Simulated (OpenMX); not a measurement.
The system is HfGe.

```xyz
2
Lattice="3.5958 0.0000 0.0000 0.0000 3.5958 0.0000 0.0000 0.0000 3.5958" Properties=species:S:1:pos:R:3 pbc="T T T"
Hf    0.0000    0.0000    0.0000
Ge    1.7979    1.7979    1.7979
```

The cell was built by a generator and needn't be a form met in nature.

The cell isn't the ideal one: as made, not relaxed: species swapped into the ZrPd type (Pm-3m, No. 221).

```yaml
Program: OpenMX 3.8.5
Task: relaxation of cell and atoms
Functional: PBE
Potentials_or_basis: OpenMX 2013 PBE set, Hf7.0-s3p2d2f1, Ge7.0-s3p2d2, grid cutoff 400 Ry
k_mesh: 5 × 5 × 5
Occupations: fermi-dirac, width 0.05 eV
Spin: no spin polarisation
```

At the start: pressure -15.5 GPa; volume 23.25 Å³/atom.

How do energy, volume and symmetry change on relaxing?

Over 12 steps the energy falls by 254.6 meV/atom and the volume is 18.90 Å³/atom (-18.7 %); space group Pm-3m (No. 221, to 0.05 Å).

The path:
```csv
step,energy change (eV),largest force (eV/Å),pressure (GPa),volume (Å³)
1,0.0000,0.0000,-15.53,46.49
2,-0.0606,0.0000,-14.88,45.86
3,-0.1153,0.0000,-14.26,45.27
4,-0.1647,0.0000,-13.65,44.72
5,-0.2091,0.0000,-13.02,44.19
6,-0.3041,0.0000,-11.29,42.97
7,-0.3720,0.0000,-9.58,41.95
8,-0.4193,0.0000,-8.05,41.11
9,-0.4516,0.0000,-6.63,40.42
10,-0.4959,0.0000,-3.28,39.04
11,-0.4999,0.0000,-2.77,38.84
12,-0.5092,0.0000,0.21,37.80
```

Final structure:
```
Hf Ge
1.0
     3.35596    0.00000    0.00001
     0.00000    3.35598    0.00000
     0.00001    0.00000    3.35598
Hf Ge
1 1
Cartesian
  -0.0571 -0.0571 -0.0571
  1.6209 1.6209 1.6209
```

Caveat: the volume moved by over 15 % at a fixed basis, so the end points are rough; volumes in these bases differ from converged ones by about 1 %, for some elements by several; the energies along the path lack the entropy term of the smearing; the basis of atomic orbitals isn't converged, which shifts pressures, moduli and gaps.

The PBE cell relaxation behind this (2 atoms in its input) took 9.8 min (wall time) on one thread of Arm Neoverse V2. Command: `openmx HfGe.dat -nt 1 > HfGe.std`. The host was shared with other jobs, which can slow a run.
